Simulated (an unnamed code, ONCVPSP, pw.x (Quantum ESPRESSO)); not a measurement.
## What a changed setting does to a pw.x run (diamond Ge)

Potential: optimised norm-conserving Vanderbilt (ONCV), ONCVPSP 4.0.1.1 (patched build), PBE; core [Ar] 3d10, reference 4s1.75 4p2.25; waves: 4s: rc 1.55 bohr, ncon 3, nbas 6, qcut 4.5 1/bohr, 1 projector; 4p: rc 2.30 bohr, ncon 3, nbas 7, qcut 3.6 1/bohr, 2 projectors, debl 0.7 Ha; d scattering state at 0.39 Ha: rc 2.42 bohr, ncon 3, nbas 6, qcut 5.5 1/bohr, 2 projectors, debl 4 Ha; local part: polynomial inside 1.35 bohr (lpopt 5, dvloc0 0 Ha); core correction: none.

The reference run (k-mesh 8³, cutoffs 40/160 Ry, Fermi–Dirac 0.01 Ry, mixing_beta 0.4, conv_thr 1e-9, no spin) gives 0.31 GPa at 23.951 Å³/atom, where all-electron LAPW gives 0.00 GPa. This run, with its own iteration cap, changes smearing to box, a wrong or extreme entry chosen on purpose.

```
&control
  calculation='scf', prefix='x', pseudo_dir='./', outdir='./tmp', tstress=.true., disk_io='none'
/
&system
  ibrav=0, nat=2, ntyp=1, ecutwfc=40, ecutrho=160, nbnd=11,
  occupations='smearing', smearing='box', degauss=0.01
/
&electrons
  conv_thr=1e-09, mixing_beta=0.4, electron_maxstep=70
/
ATOMIC_SPECIES
Ge 1.0 Ge.UPF
CELL_PARAMETERS angstrom
  0.00000000 2.88253474 2.88253474
  2.88253474 0.00000000 2.88253474
  2.88253474 2.88253474 0.00000000
ATOMIC_POSITIONS crystal
Ge 0.0000 0.0000 0.0000
Ge 0.2500 0.2500 0.2500
K_POINTS automatic
8 8 8 0 0 0
```

```bash
pw.x < Ge.scf.in > Ge.scf.out
```

Question: How does the run end?

Answer: It stops with "set_occupations: smearing box unknown".

```
Error in routine  set_occupations (1):
      smearing box unknown
```

The run took about 0.6 s on one core of a shared host (Intel(R) Xeon(R) 6975P-C, 192 threads, 378 GiB, load 82).

Quantum ESPRESSO was version 7.5.
